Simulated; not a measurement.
Input, command and steps of a relaxation.

```yaml
crystal:
  lattice:
    - [16.0, 0.0, 0.0]
    - [0.0, 16.6, 0.0]
    - [0.0, 0.0, 4.3757281186]
  atoms:
    - { symbol: Ga, position: [0.692069625, 0.5673808447, 0.5] }
    - { symbol: Ga, position: [0.5354930321, 0.6940154099, 0.0] }
    - { symbol: Ga, position: [0.3434234071, 0.6266345652, 0.5] }
    - { symbol: Ga, position: [0.307930375, 0.4326191553, 0.0] }
    - { symbol: Ga, position: [0.4645069679, 0.3059845901, 0.5] }
    - { symbol: Ga, position: [0.6565765929, 0.3733654348, 0.0] }
    - { symbol: Sb, position: [0.6899338463, 0.6536129353, 0.0] }
    - { symbol: Sb, position: [0.4569454924, 0.735348671, 0.5] }
    - { symbol: Sb, position: [0.2670116461, 0.5817357357, 0.0] }
    - { symbol: Sb, position: [0.3100661537, 0.3463870647, 0.5] }
    - { symbol: Sb, position: [0.5430545076, 0.264651329, 0.0] }
    - { symbol: Sb, position: [0.7329883539, 0.4182642643, 0.5] }
basis:
  ecutwfc: 420
kpoints:
  mp_grid: { grid: [1, 1, 11] }
hamiltonian:
  xc: pbe
scf:
  occupations: { method: gaussian, width: 0.05 }
output:
  forces: true
  stress: true
  eigenvalues: true
  populations: true
  write_density: true
  write_potential: true
  elf: true
  volumetric_format: npy
relax:
  adjacent_minimum: "off"
  f_tol: 0.02
  max_steps: 45
  cell: { fix: [a, b, alpha, beta, gamma], stress_tol: 0.03 }
```

```bash
dft run input.yaml --threads 4 --pin off --max-ram 11264MiB --backend cpu --events-out ev --progress --plain --runs-dir out
```

These are results of an electronic-structure code, DFT PBE, scalar-relativistic, plane waves, PAW, not measurements.

Of 5 frames 5 are shown, positions in Å and forces in eV/Å; the SCF threshold varies from step to step. Steps run on the plane waves of an earlier cell, with a Pulay correction in the pressure. The basis is chosen afresh for the last frame, the zero of the energies, and can be on the way; energy and pressure step there, also at an unchanged geometry.

```xyz
12
Lattice="16.0000 0.0000 0.0000 0.0000 16.6000 0.0000 0.0000 0.0000 4.3757" Properties=species:S:1:pos:R:3:forces:R:3 pbc="T T T" step=1 free_energy_over_end_meV_per_atom=22.75 pressure_GPa=0.47
Ga   11.0731    9.4185    2.1879   -0.2290    0.0100    0.0000
Ga    8.5679   11.5207    0.0000   -0.1220   -0.1940    0.0000
Ga    5.4948   10.4021    2.1879    0.1070   -0.2030    0.0000
Ga    4.9269    7.1815    0.0000    0.2290   -0.0100    0.0000
Ga    7.4321    5.0793    2.1879    0.1220    0.1940    0.0000
Ga   10.5052    6.1979    0.0000   -0.1070    0.2030    0.0000
Sb   11.0389   10.8500    0.0000    0.5280    0.3480    0.0000
Sb    7.3111   12.2068    2.1879   -0.0390    0.6310    0.0000
Sb    4.2722    9.6568    0.0000   -0.5660    0.2830    0.0000
Sb    4.9611    5.7500    2.1879   -0.5280   -0.3480    0.0000
Sb    8.6889    4.3932    0.0000    0.0390   -0.6310    0.0000
Sb   11.7278    6.9432    2.1879    0.5660   -0.2830    0.0000
12
Lattice="16.0000 0.0000 0.0000 0.0000 16.6000 0.0000 0.0000 0.0000 4.2904" Properties=species:S:1:pos:R:3:forces:R:3 pbc="T T T" step=2 free_energy_over_end_meV_per_atom=5.58 pressure_GPa=-0.22
Ga   11.0830    9.3906    2.1452    0.2120    0.1560    0.0000
Ga    8.5972   11.5149    0.0000   -0.0290    0.2610    0.0000
Ga    5.5143   10.4245    2.1452   -0.2410    0.1050    0.0000
Ga    4.9170    7.2094    0.0000   -0.2120   -0.1560    0.0000
Ga    7.4028    5.0851    2.1452    0.0290   -0.2610    0.0000
Ga   10.4857    6.1755    0.0000    0.2410   -0.1050    0.0000
Sb   11.1828   10.9812    0.0000   -0.1990   -0.2460    0.0000
Sb    7.2693   12.3966    2.1452    0.1140   -0.2950    0.0000
Sb    4.0867    9.7156    0.0000    0.3130   -0.0490    0.0000
Sb    4.8172    5.6188    2.1452    0.1990    0.2460    0.0000
Sb    8.7307    4.2034    0.0000   -0.1140    0.2950    0.0000
Sb   11.9133    6.8844    2.1452   -0.3130    0.0490    0.0000
12
Lattice="16.0000 0.0000 0.0000 0.0000 16.6000 0.0000 0.0000 0.0000 4.2911" Properties=species:S:1:pos:R:3:forces:R:3 pbc="T T T" step=3 free_energy_over_end_meV_per_atom=0.31 pressure_GPa=-0.04
Ga   11.1567    9.4107    2.1456   -0.0670    0.0260    0.0000
Ga    8.6168   11.5886    0.0000   -0.0560   -0.0450    0.0000
Ga    5.4600   10.4780    2.1456    0.0110   -0.0710    0.0000
Ga    4.8433    7.1893    0.0000    0.0670   -0.0260    0.0000
Ga    7.3832    5.0114    2.1456    0.0560    0.0450    0.0000
Ga   10.5400    6.1220    0.0000   -0.0110    0.0710    0.0000
Sb   11.1691   10.9621    0.0000    0.0420   -0.0140    0.0000
Sb    7.2791   12.3748    2.1456    0.0330    0.0290    0.0000
Sb    4.1102    9.7132    0.0000   -0.0090    0.0440    0.0000
Sb    4.8309    5.6379    2.1456   -0.0420    0.0140    0.0000
Sb    8.7209    4.2252    0.0000   -0.0330   -0.0290    0.0000
Sb   11.8898    6.8868    2.1456    0.0090   -0.0440    0.0000
12
Lattice="16.0000 0.0000 0.0000 0.0000 16.6000 0.0000 0.0000 0.0000 4.2895" Properties=species:S:1:pos:R:3:forces:R:3 pbc="T T T" step=4 free_energy_over_end_meV_per_atom=-0.12 pressure_GPa=-0.01
Ga   11.1281    9.4092    2.1447    0.0050   -0.0120    0.0000
Ga    8.6038   11.5619    0.0000    0.0130   -0.0010    0.0000
Ga    5.4763   10.4531    2.1447    0.0070    0.0100    0.0000
Ga    4.8719    7.1908    0.0000   -0.0050    0.0120    0.0000
Ga    7.3962    5.0381    2.1447   -0.0130    0.0010    0.0000
Ga   10.5237    6.1469    0.0000   -0.0070   -0.0100    0.0000
Sb   11.1639   10.9547    0.0000   -0.0110    0.0040    0.0000
Sb    7.2831   12.3655    2.1447   -0.0090   -0.0090    0.0000
Sb    4.1195    9.7121    0.0000    0.0030   -0.0120    0.0000
Sb    4.8361    5.6453    2.1447    0.0110   -0.0040    0.0000
Sb    8.7169    4.2345    0.0000    0.0090    0.0090    0.0000
Sb   11.8805    6.8879    2.1447   -0.0030    0.0120    0.0000
12
Lattice="16.0000 0.0000 0.0000 0.0000 16.6000 0.0000 0.0000 0.0000 4.2895" Properties=species:S:1:pos:R:3:forces:R:3 pbc="T T T" step=5 free_energy_over_end_meV_per_atom=0.00 pressure_GPa=-0.01
Ga   11.1281    9.4092    2.1447    0.0050   -0.0120    0.0000
Ga    8.6038   11.5619    0.0000    0.0130   -0.0010    0.0000
Ga    5.4763   10.4531    2.1447    0.0070    0.0100    0.0000
Ga    4.8719    7.1908    0.0000   -0.0050    0.0120    0.0000
Ga    7.3962    5.0381    2.1447   -0.0130    0.0010    0.0000
Ga   10.5237    6.1469    0.0000   -0.0070   -0.0100    0.0000
Sb   11.1639   10.9547    0.0000   -0.0110    0.0040    0.0000
Sb    7.2831   12.3655    2.1447   -0.0090   -0.0090    0.0000
Sb    4.1195    9.7121    0.0000    0.0030   -0.0120    0.0000
Sb    4.8361    5.6453    2.1447    0.0110   -0.0040    0.0000
Sb    8.7169    4.2345    0.0000    0.0090    0.0090    0.0000
Sb   11.8805    6.8879    2.1447   -0.0030    0.0120    0.0000
```

Time: 2.1 min on 4 threads of Arm Neoverse V1, on a shared host, peak memory 3 GiB.